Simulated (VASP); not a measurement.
The system is Cs2CdC.

```xyz
4
Lattice="4.1196 0.0000 0.0000 0.0000 4.1196 0.0000 0.0000 0.0000 8.5310" Properties=species:S:1:pos:R:3 pbc="T T T"
Cs    0.0000    0.0000    6.5384
Cs    0.0000    0.0000    1.9926
Cd    2.0598    2.0598    0.0000
C     2.0598    2.0598    4.2655
```

The cell was built by a generator and needn't be a form met in nature.

The cell isn't the ideal one: species swapped into the Er2InAg type (P4/mmm, No. 123).

- Program: VASP 6.6.1
- Task: relaxation of cell and atoms
- Functional: PBE
- Potentials or basis: VASP PAW PBE potentials, release 64 (Cs_sv, Cd, C)
- Cutoff: 600 eV
- k mesh: 4 × 4 × 2
- Occupations: gaussian, width 0.1 eV
- Spin: no spin polarisation

At the start: pressure 1.5 GPa; volume 36.19 Å³/atom.

Q: How do energy, volume and symmetry change on relaxing?

A: Over 14 steps the energy falls by 282.6 meV/atom and the volume is 37.49 Å³/atom (+3.6 %); space group P4/mmm (No. 123, to 0.05 Å).

Step by step:
| step | energy change (eV) | largest force (eV/Å) | pressure (GPa) | volume (Å³) |
| --- | --- | --- | --- | --- |
| 1 | 0.0000 | 1.5602 | 1.50 | 144.78 |
| 2 | -0.2699 | 1.2654 | 0.56 | 151.98 |
| 3 | -0.6302 | 0.5714 | -0.99 | 174.83 |
| 4 | -0.6387 | 0.4949 | -1.09 | 177.99 |
| 5 | -0.7640 | 0.3717 | -0.86 | 168.56 |
| 6 | -0.8764 | 0.1669 | 0.20 | 150.78 |
| 7 | -0.9852 | 0.1810 | 0.60 | 144.52 |
| 8 | -0.8290 | 0.4581 | 3.70 | 123.05 |
| 9 | -1.0371 | 0.2812 | 1.21 | 138.17 |
| 10 | -1.0373 | 0.3135 | 1.70 | 134.12 |
| 11 | -1.1094 | 0.1028 | 0.49 | 142.97 |
| 12 | -1.1103 | 0.0658 | 0.59 | 142.00 |
| 13 | -1.1266 | 0.0480 | 0.25 | 146.34 |
| 14 | -1.1302 | 0.0310 | 0.01 | 149.97 |

Final structure:
```
CELL_PARAMETERS angstrom
3.87426 0.00000 0.00000
0.00000 3.87426 0.00000
0.00000 0.00000 9.99108
ATOMIC_POSITIONS crystal
Cs 0.00000 0.00000 0.68509
Cs 0.00000 0.00000 0.31491
Cd 0.50000 0.50000 0.00000
C 0.50000 0.50000 0.50000
```

Caveat: the k mesh is coarse (spacing up to 0.38 Å⁻¹), so the values aren't converged.

The PBE cell relaxation behind this (4 atoms in its input) needed 4.1 min (wall time) on one MPI rank of AMD EPYC 9R45 (Zen 5). Command: `mpirun -np 1 vasp_std > vasp.out`. The host was shared, so the time is rough.
